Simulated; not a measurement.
Consider a crystal of Tb2Cl3 in space group P4mm (No. 99), with Tb on 1b and 1b; Cl on 2c and 1a.

Method: DFT PBE, scalar-relativistic, plane waves, PAW, and for the lanthanide a 4f-in-core norm-conserving potential. Cutoff 690 eV, Γ-centred mesh, Gaussian smearing, no spin polarisation.

Formation energies are uncorrected and refer to the elements' standard structures at the same level (Cl₂ as a molecule).

Q: Which cell and coordinates does it relax to?

A:

Space group P4mm (No. 99). a = 4.554 Å, b = 4.554 Å, c = 6.503 Å, α = 90.00°, β = 90.00°, γ = 90.00°
| atom | site | symmetry | x | y | z |
| --- | --- | --- | --- | --- | --- |
| Tb | 1b | 4mm | 0.5000 | 0.5000 | 0.6496 |
| Tb | 1b | 4mm | 0.5000 | 0.5000 | 0.1461 |
| Cl | 2c | 2mm. | 0.5000 | 0.0000 | 0.8999 |
| Cl | 1a | 4mm | 0.0000 | 0.0000 | 0.4072 |

Tb on its first site has 4 Cl at 2.80 Å, 2 Tb at 3.23–3.27 Å and 4 Cl at 3.59 Å; Tb on its second site has 4 Cl at 2.78 Å, 2 Tb at 3.23–3.27 Å and 4 Cl at 3.64 Å; Cl on a site of symmetry 2mm is surrounded by 4 Tb at 2.78–2.80 Å, 4 Cl at 3.22 Å and 4 Cl at 3.93–4.01 Å; Cl on a site of symmetry 4mm has 8 Tb at 3.59–3.64 Å and 8 Cl at 3.93–4.01 Å. Another local minimum with the same sites may exist.

Q: Where does its energy lie, and is it a metal?

A: The formation energy is −1.28 eV/atom and the gap on the 8×8×6 mesh of the 5-atom cell is 0 eV (a metal).

The last run used Gaussian smearing of 0.10 eV. An odd number of valence electrons (the lanthanide is held trivalent, its 4f shell in the core) allows no gap without spin; another valence of the lanthanide, a larger cell or a magnetic state could open one. A structure relaxed within its symmetry needn't be a true minimum. Another cell of Tb2Cl3 relaxed alike, in I4/mmm, lies 0.38 eV/atom lower, so this cell isn't the stable form at this level.

The lanthanide is trivalent by construction, without f bands, f moments or other valences. The reference runs of the other elements, and any phases without the lanthanide, used 420 eV, which shifts energies against them by under 10 meV/atom. The lanthanide's reference is the lowest of its hcp, dhcp and fcc cells.

Wall times with 5 atoms in the input, where recorded: PBE single point, 17 s; PBE cell relaxation (3 runs), 2.8 to 11 min each. They ran on one thread of Intel Xeon at 2.7 GHz. Launch command: `dft run input.yaml --threads 1 --pin off --max-ram 2560MiB --backend cpu --events-out ev --progress --plain --runs-dir out`. Each time covers all that its run computed. The hosts were shared with other jobs. The program was a development build.
